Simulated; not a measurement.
## Could CaMgCdAs2 exist in this structure?

Plane-wave DFT with scalar-relativistic PAW potentials. The crystal relaxes under PBE to P3m1 with a = 4.409 Å, c = 7.177 Å, 24.16 Å³/atom. No spin polarisation. The structure is a made-up candidate, not known to be the stable one.

```yaml
crystal:
  lattice:
    - [4.40893, 0.00000, 0.00000]
    - [-2.20447, 3.81825, 0.00000]
    - [0.00000, 0.00000, 7.17691]
  atoms:
    - { symbol: Ca, position: [0.00000, 0.00000, 0.99901] }
    - { symbol: Mg, position: [0.66667, 0.33333, 0.36751] }
    - { symbol: Cd, position: [0.33333, 0.66667, 0.63124] }
    - { symbol: As, position: [0.33333, 0.66667, 0.24246] }
    - { symbol: As, position: [0.66667, 0.33333, 0.75977] }
```

Task: Test it against the elements, against displacements at the zone centre and against strain.

Result:
- Energy over the elements: -0.782 eV/atom (PBE, standard states in the same functional, gases uncorrected)
- Optical modes at Γ: all 12 real, 82 to 242 cm⁻¹ (PBE, without the LO-TO term)
- Least eigenvalue of the elastic tensor: 33 GPa (PBE)

It passes all three tests. So it is a local minimum against everything tried and bound against the elements. Modes at other wave vectors, other structures and decomposition into other compounds weren't tested here.

Cost: 3 runs of about 34 core-minutes in all, on Arm Neoverse V2 (shared hosts).